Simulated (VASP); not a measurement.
# SnTe: parallel tempering

SnTe, Fm-3m (no. 225), 32 atoms in the cell. PBE, parallel tempering; PAW potentials Te, Sn (PBE set).

Ensemble: parallel tempering; Forces from: machine-learned force field; Force field trained on: 32 atoms, 2x2x2 mesh; Temperatures (K): 400, 420, 441, 463; Steps between swap attempts: 20.

## Input

01/INCAR:
```
ML_LMLFF = .TRUE.
ML_MODE = run
ML_OUTBLOCK = 10
IBRION = 0
ISYM = 0
ISIF = 2
NSW = 20000
POTIM = 4.0
MDALGO = 3
LANGEVIN_GAMMA = 10 10
RANDOM_SEED = 452143 0 0
IMAGES = 4
LTEMPER = .TRUE.
NTEMPER = 20
TEBEG = 400
TEEND = 400
```

02/INCAR:
```
ML_LMLFF = .TRUE.
ML_MODE = run
ML_OUTBLOCK = 10
IBRION = 0
ISYM = 0
ISIF = 2
NSW = 20000
POTIM = 4.0
MDALGO = 3
LANGEVIN_GAMMA = 10 10
RANDOM_SEED = 452144 0 0
IMAGES = 4
LTEMPER = .TRUE.
NTEMPER = 20
TEBEG = 420
TEEND = 420
```

03/INCAR:
```
ML_LMLFF = .TRUE.
ML_MODE = run
ML_OUTBLOCK = 10
IBRION = 0
ISYM = 0
ISIF = 2
NSW = 20000
POTIM = 4.0
MDALGO = 3
LANGEVIN_GAMMA = 10 10
RANDOM_SEED = 452145 0 0
IMAGES = 4
LTEMPER = .TRUE.
NTEMPER = 20
TEBEG = 441
TEEND = 441
```

04/INCAR:
```
ML_LMLFF = .TRUE.
ML_MODE = run
ML_OUTBLOCK = 10
IBRION = 0
ISYM = 0
ISIF = 2
NSW = 20000
POTIM = 4.0
MDALGO = 3
LANGEVIN_GAMMA = 10 10
RANDOM_SEED = 452146 0 0
IMAGES = 4
LTEMPER = .TRUE.
NTEMPER = 20
TEBEG = 463
TEEND = 463
```

INCAR:
```
SYSTEM = SnTe
IBRION   = 0              ! ionic algorithm
IMAGES   = 4            
ISIF     = 2              ! what is computed and relaxed
ISYM     = 0            
LANGEVIN_GAMMA= 10 10        
LTEMPER  = .True.       
MDALGO   = 3            
ML_LMLFF = .True.       
ML_MODE  = run          
ML_OUTBLOCK= 10           
NSW      = 20000          ! ionic steps
NTEMPER  = 20           
POTIM    = 4.0            ! step
RANDOM_SEED= 452143 0 0   
TEBEG    = 400          
TEEND    = 400           
```

KPOINTS:
```
k-points
0
Gamma
  1 1 1
```

01/POSCAR:
```
SnTe
1.0
    0.0000000000      6.3017000000      6.3017000000
    6.3017000000      0.0000000000      6.3017000000
   12.6034000000     12.6034000000      0.0000000000
Te Sn
16 16
Direct
    0.2500000000      0.2500000000      0.1250000000
    0.2500000000      0.2500000000      0.3750000000
    0.2500000000      0.2500000000      0.6250000000
    0.2500000000      0.2500000000      0.8750000000
    0.2500000000      0.7500000000      0.1250000000
    0.2500000000      0.7500000000      0.3750000000
    0.2500000000      0.7500000000      0.6250000000
    0.2500000000      0.7500000000      0.8750000000
    0.7500000000      0.2500000000      0.1250000000
    0.7500000000      0.2500000000      0.3750000000
    0.7500000000      0.2500000000      0.6250000000
    0.7500000000      0.2500000000      0.8750000000
    0.7500000000      0.7500000000      0.1250000000
    0.7500000000      0.7500000000      0.3750000000
    0.7500000000      0.7500000000      0.6250000000
    0.7500000000      0.7500000000      0.8750000000
    0.0000000000      0.0000000000      0.0000000000
    0.0000000000      0.0000000000      0.2500000000
    0.0000000000      0.0000000000      0.5000000000
    0.0000000000      0.0000000000      0.7500000000
    0.0000000000      0.5000000000      0.0000000000
    0.0000000000      0.5000000000      0.2500000000
    0.0000000000      0.5000000000      0.5000000000
    0.0000000000      0.5000000000      0.7500000000
    0.5000000000      0.0000000000      0.0000000000
    0.5000000000      0.0000000000      0.2500000000
    0.5000000000      0.0000000000      0.5000000000
    0.5000000000      0.0000000000      0.7500000000
    0.5000000000      0.5000000000      0.0000000000
    0.5000000000      0.5000000000      0.2500000000
    0.5000000000      0.5000000000      0.5000000000
    0.5000000000      0.5000000000      0.7500000000
```

02/POSCAR:
```
SnTe
1.0
    0.0000000000      6.3017000000      6.3017000000
    6.3017000000      0.0000000000      6.3017000000
   12.6034000000     12.6034000000      0.0000000000
Te Sn
16 16
Direct
    0.2500000000      0.2500000000      0.1250000000
    0.2500000000      0.2500000000      0.3750000000
    0.2500000000      0.2500000000      0.6250000000
    0.2500000000      0.2500000000      0.8750000000
    0.2500000000      0.7500000000      0.1250000000
    0.2500000000      0.7500000000      0.3750000000
    0.2500000000      0.7500000000      0.6250000000
    0.2500000000      0.7500000000      0.8750000000
    0.7500000000      0.2500000000      0.1250000000
    0.7500000000      0.2500000000      0.3750000000
    0.7500000000      0.2500000000      0.6250000000
    0.7500000000      0.2500000000      0.8750000000
    0.7500000000      0.7500000000      0.1250000000
    0.7500000000      0.7500000000      0.3750000000
    0.7500000000      0.7500000000      0.6250000000
    0.7500000000      0.7500000000      0.8750000000
    0.0000000000      0.0000000000      0.0000000000
    0.0000000000      0.0000000000      0.2500000000
    0.0000000000      0.0000000000      0.5000000000
    0.0000000000      0.0000000000      0.7500000000
    0.0000000000      0.5000000000      0.0000000000
    0.0000000000      0.5000000000      0.2500000000
    0.0000000000      0.5000000000      0.5000000000
    0.0000000000      0.5000000000      0.7500000000
    0.5000000000      0.0000000000      0.0000000000
    0.5000000000      0.0000000000      0.2500000000
    0.5000000000      0.0000000000      0.5000000000
    0.5000000000      0.0000000000      0.7500000000
    0.5000000000      0.5000000000      0.0000000000
    0.5000000000      0.5000000000      0.2500000000
    0.5000000000      0.5000000000      0.5000000000
    0.5000000000      0.5000000000      0.7500000000
```

03/POSCAR:
```
SnTe
1.0
    0.0000000000      6.3017000000      6.3017000000
    6.3017000000      0.0000000000      6.3017000000
   12.6034000000     12.6034000000      0.0000000000
Te Sn
16 16
Direct
    0.2500000000      0.2500000000      0.1250000000
    0.2500000000      0.2500000000      0.3750000000
    0.2500000000      0.2500000000      0.6250000000
    0.2500000000      0.2500000000      0.8750000000
    0.2500000000      0.7500000000      0.1250000000
    0.2500000000      0.7500000000      0.3750000000
    0.2500000000      0.7500000000      0.6250000000
    0.2500000000      0.7500000000      0.8750000000
    0.7500000000      0.2500000000      0.1250000000
    0.7500000000      0.2500000000      0.3750000000
    0.7500000000      0.2500000000      0.6250000000
    0.7500000000      0.2500000000      0.8750000000
    0.7500000000      0.7500000000      0.1250000000
    0.7500000000      0.7500000000      0.3750000000
    0.7500000000      0.7500000000      0.6250000000
    0.7500000000      0.7500000000      0.8750000000
    0.0000000000      0.0000000000      0.0000000000
    0.0000000000      0.0000000000      0.2500000000
    0.0000000000      0.0000000000      0.5000000000
    0.0000000000      0.0000000000      0.7500000000
    0.0000000000      0.5000000000      0.0000000000
    0.0000000000      0.5000000000      0.2500000000
    0.0000000000      0.5000000000      0.5000000000
    0.0000000000      0.5000000000      0.7500000000
    0.5000000000      0.0000000000      0.0000000000
    0.5000000000      0.0000000000      0.2500000000
    0.5000000000      0.0000000000      0.5000000000
    0.5000000000      0.0000000000      0.7500000000
    0.5000000000      0.5000000000      0.0000000000
    0.5000000000      0.5000000000      0.2500000000
    0.5000000000      0.5000000000      0.5000000000
    0.5000000000      0.5000000000      0.7500000000
```

04/POSCAR:
```
SnTe
1.0
    0.0000000000      6.3017000000      6.3017000000
    6.3017000000      0.0000000000      6.3017000000
   12.6034000000     12.6034000000      0.0000000000
Te Sn
16 16
Direct
    0.2500000000      0.2500000000      0.1250000000
    0.2500000000      0.2500000000      0.3750000000
    0.2500000000      0.2500000000      0.6250000000
    0.2500000000      0.2500000000      0.8750000000
    0.2500000000      0.7500000000      0.1250000000
    0.2500000000      0.7500000000      0.3750000000
    0.2500000000      0.7500000000      0.6250000000
    0.2500000000      0.7500000000      0.8750000000
    0.7500000000      0.2500000000      0.1250000000
    0.7500000000      0.2500000000      0.3750000000
    0.7500000000      0.2500000000      0.6250000000
    0.7500000000      0.2500000000      0.8750000000
    0.7500000000      0.7500000000      0.1250000000
    0.7500000000      0.7500000000      0.3750000000
    0.7500000000      0.7500000000      0.6250000000
    0.7500000000      0.7500000000      0.8750000000
    0.0000000000      0.0000000000      0.0000000000
    0.0000000000      0.0000000000      0.2500000000
    0.0000000000      0.0000000000      0.5000000000
    0.0000000000      0.0000000000      0.7500000000
    0.0000000000      0.5000000000      0.0000000000
    0.0000000000      0.5000000000      0.2500000000
    0.0000000000      0.5000000000      0.5000000000
    0.0000000000      0.5000000000      0.7500000000
    0.5000000000      0.0000000000      0.0000000000
    0.5000000000      0.0000000000      0.2500000000
    0.5000000000      0.0000000000      0.5000000000
    0.5000000000      0.0000000000      0.7500000000
    0.5000000000      0.5000000000      0.0000000000
    0.5000000000      0.5000000000      0.2500000000
    0.5000000000      0.5000000000      0.5000000000
    0.5000000000      0.5000000000      0.7500000000
```

Commands:
```
cat potpaw_PBE.64/Te/POTCAR potpaw_PBE.64/Sn/POTCAR > POTCAR
cp ../ML_FF ML_FF
cp ../ML_FF 01/ML_FF
cp ../ML_FF 02/ML_FF
cp ../ML_FF 03/ML_FF
cp ../ML_FF 04/ML_FF
mpirun -np 8 vasp_std > vasp.out
```

## Result

Mean potential energy by target temperature, over all images (they swap their temperatures):

| Target temperature (K) | Mean potential energy (eV/atom) |
|---|---|
| 400 | -3.7203 |
| 420 | -3.7175 |
| 441 | -3.7153 |
| 463 | -3.7128 |

01/OSZICAR:
```
10 T=   305. E= -.11893645E+03 F= -.12019810E+03 E0= -.12019810E+03  EK= 0.12617E+01 SP= 0.00E+00 SK= 0.00E+00
     20 T=   186. E= -.11874535E+03 F= -.11951495E+03 E0= -.11951495E+03  EK= 0.76960E+00 SP= 0.00E+00 SK= 0.00E+00
[... electronic steps left out from here on, one line in 133 kept ...]
     30 T=   192. E= -.11860730E+03 F= -.11939945E+03 E0= -.11939945E+03  EK= 0.79216E+00 SP= 0.00E+00 SK= 0.00E+00
   1460 T=   474. E= -.11666773E+03 F= -.11862847E+03 E0= -.11862847E+03  EK= 0.19607E+01 SP= 0.00E+00 SK= 0.00E+00
   2880 T=   447. E= -.11715225E+03 F= -.11899943E+03 E0= -.11899943E+03  EK= 0.18472E+01 SP= 0.00E+00 SK= 0.00E+00
   4310 T=   504. E= -.11650196E+03 F= -.11858740E+03 E0= -.11858740E+03  EK= 0.20854E+01 SP= 0.00E+00 SK= 0.00E+00
   5730 T=   425. E= -.11777718E+03 F= -.11953390E+03 E0= -.11953390E+03  EK= 0.17567E+01 SP= 0.00E+00 SK= 0.00E+00
   7160 T=   428. E= -.11732660E+03 F= -.11909577E+03 E0= -.11909577E+03  EK= 0.17692E+01 SP= 0.00E+00 SK= 0.00E+00
   8580 T=   485. E= -.11696463E+03 F= -.11897158E+03 E0= -.11897158E+03  EK= 0.20069E+01 SP= 0.00E+00 SK= 0.00E+00
  10010 T=   466. E= -.11636418E+03 F= -.11828980E+03 E0= -.11828980E+03  EK= 0.19256E+01 SP= 0.00E+00 SK= 0.00E+00
  11440 T=   477. E= -.11679541E+03 F= -.11877035E+03 E0= -.11877035E+03  EK= 0.19749E+01 SP= 0.00E+00 SK= 0.00E+00
  12860 T=   359. E= -.11748770E+03 F= -.11897091E+03 E0= -.11897091E+03  EK= 0.14832E+01 SP= 0.00E+00 SK= 0.00E+00
  14290 T=   458. E= -.11663072E+03 F= -.11852593E+03 E0= -.11852593E+03  EK= 0.18952E+01 SP= 0.00E+00 SK= 0.00E+00
  15710 T=   383. E= -.11719271E+03 F= -.11877649E+03 E0= -.11877649E+03  EK= 0.15838E+01 SP= 0.00E+00 SK= 0.00E+00
  17140 T=   459. E= -.11730923E+03 F= -.11920673E+03 E0= -.11920673E+03  EK= 0.18975E+01 SP= 0.00E+00 SK= 0.00E+00
  18560 T=   522. E= -.11620648E+03 F= -.11836375E+03 E0= -.11836375E+03  EK= 0.21573E+01 SP= 0.00E+00 SK= 0.00E+00
  19990 T=   368. E= -.11704182E+03 F= -.11856603E+03 E0= -.11856603E+03  EK= 0.15242E+01 SP= 0.00E+00 SK= 0.00E+00
  20000 T=   418. E= -.11728525E+03 F= -.11901619E+03 E0= -.11901619E+03  EK= 0.17309E+01 SP= 0.00E+00 SK= 0.00E+00
```

Limits: the forces come from a machine-learned force field (ML_FF) trained on 32 atoms, 2x2x2 mesh in a run that isn't shown, not from a calculation at each step.

VASP 6.6.1 took 61 s on 8 cores (Intel Xeon 6975P-C (Granite Rapids)), a shared host.
